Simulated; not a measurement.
Computed with DFT PBE, scalar-relativistic, plane waves, PAW. All cells share a 420 eV cutoff and Γ-centred k meshes spaced at most about 0.3 Å⁻¹ (about 0.25 or finer for metals, 2π included). No spin polarisation.

These are static total energies at zero pressure.

Compare these two cells of Mg2Ge3N, each relaxed at this level.

A.

```cif
data_structure
_symmetry_space_group_name_H-M 'P-4m2'
_symmetry_Int_Tables_number 115
_cell_length_a 3.3350
_cell_length_b 3.3350
_cell_length_c 9.0896
_cell_angle_alpha 90.000
_cell_angle_beta 90.000
_cell_angle_gamma 90.000
_cell_volume 101.10
loop_
_atom_site_label
_atom_site_type_symbol
_atom_site_symmetry_multiplicity
_atom_site_Wyckoff_symbol
_atom_site_fract_x
_atom_site_fract_y
_atom_site_fract_z
_atom_site_occupancy
Mg1 Mg 2 g 0.00000 0.50000 0.77466 1
Ge1 Ge 1 b 0.50000 0.50000 0.00000 1
Ge2 Ge 2 g 0.00000 0.50000 0.42495 1
N1 N 1 a 0.00000 0.00000 0.00000 1
```

B.

```cif
data_structure
_symmetry_space_group_name_H-M 'P-3m1'
_symmetry_Int_Tables_number 164
_cell_length_a 3.1228
_cell_length_b 3.1228
_cell_length_c 12.1332
_cell_angle_alpha 90.000
_cell_angle_beta 90.000
_cell_angle_gamma 120.000
_cell_volume 102.47
loop_
_atom_site_label
_atom_site_type_symbol
_atom_site_symmetry_multiplicity
_atom_site_Wyckoff_symbol
_atom_site_fract_x
_atom_site_fract_y
_atom_site_fract_z
_atom_site_occupancy
Mg1 Mg 2 d 0.66667 0.33333 0.30725 1
Ge1 Ge 2 d 0.66667 0.33333 0.88861 1
Ge2 Ge 1 b 0.00000 0.00000 0.50000 1
N1 N 1 a 0.00000 0.00000 0.00000 1
```

Problem. Which would you expect to be lower, and how large is the difference?

Solution. B is lower, by 27 meV/atom. A has space group P-4m2 (No. 115), 16.8 Å³/atom and no gap on its mesh; B has space group P-3m1 (No. 164), 17.1 Å³/atom and no gap. Counting Ge or N atoms around Mg (for each partner element, those within 1.25 times its shortest distance or 1.15 times the sum of covalent radii, where it is the nearest in units of that sum or under 1.3), A has Mg 9 and B has Mg 6. Even the lower one lies +0.26 eV/atom against the reference forms of the elements (uncorrected), so neither is stable at this level. Both come from invented guesses.

The k mesh leaves some 4 meV/atom of noise in the energy of each metallic cell. Cells relaxed within their symmetry can be saddle points.
